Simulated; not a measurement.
Method: DFT PBE, scalar-relativistic, plane waves, PAW, and for the lanthanide a 4f-in-core norm-conserving potential. All cells share a 690 eV cutoff and Γ-centred k meshes spaced about 0.3 Å⁻¹ or finer (0.25 for metals, 2π included). No spin polarisation in the final relaxations.

All energies are static (0 K, no zero-point motion). All come from trial cells, and lower structures may exist.

Question: Which of these relaxed structures of SmNb is the lowest in energy?
A.

```
CELL_PARAMETERS angstrom
5.41894 0.00000 0.00000
-2.70947 4.69294 0.00000
0.00000 0.00000 8.16708
ATOMIC_POSITIONS crystal
Sm 0.00000 0.00000 0.00000
Sm 0.00000 0.00000 0.50000
Sm 0.33333 0.66667 0.25000
Sm 0.66667 0.33333 0.75000
Nb 0.33333 0.66667 0.60227
Nb 0.66667 0.33333 0.10227
Nb 0.66667 0.33333 0.39773
Nb 0.33333 0.66667 0.89773
```

B.

```
CELL_PARAMETERS angstrom
3.51695 0.00000 0.00000
0.00000 3.51695 0.00000
0.00000 0.00000 8.24979
ATOMIC_POSITIONS crystal
Sm 0.50000 0.00000 0.82533
Sm 0.00000 0.50000 0.17467
Nb 0.50000 0.00000 0.42123
Nb 0.00000 0.50000 0.57877
```

C.

```
CELL_PARAMETERS angstrom
3.40915 0.00000 0.00000
-1.70458 2.95241 0.00000
0.00000 0.00000 10.09582
ATOMIC_POSITIONS crystal
Sm 0.33333 0.66667 0.65828
Sm 0.66667 0.33333 0.34172
Nb 0.33333 0.66667 0.09222
Nb 0.66667 0.33333 0.90778
```

Answer: B. It has space group P4/nmm (No. 129); the next, C, with Sm and Nb ordered on hcp sites, space group P-3m1 (No. 164), lies 198 meV/atom higher. Counting all near atoms (those within 1.25 times the shortest distance at each site; a plus sign parts nearer from farther groups), the lowest has Sm 13, Nb 4+5 and the next has Sm 9+3, Nb 3+3. Even the lowest lies +0.19 eV/atom against the elements.

With atoms moved at random, P4/nmm came back. Without a clear test, and held by symmetry: P-3m1 and P6_3/mmc. Some structure types and database cells were kept out of the candidates from the start, so a known form may be missing.

The lanthanide is trivalent by construction, without f bands, f moments or other valences. The reference runs of the other elements, and any phases without the lanthanide, used 420 eV, which shifts energies against them by under 10 meV/atom. The lanthanide's reference is the lowest of its hcp, dhcp and fcc cells.

Time and hardware: 6 of the runs behind this (PBE cell relaxation; inputs of 4 to 8 atoms) needed 51 s to 3.6 min of wall time each (median 1.7 min), on one thread of Arm Neoverse V2. Launch command: `dft run input.yaml --threads 1 --pin off --max-ram 2816MiB --backend cpu --events-out ev --progress --plain --runs-dir out`. The hosts were shared, and the program was a development build.
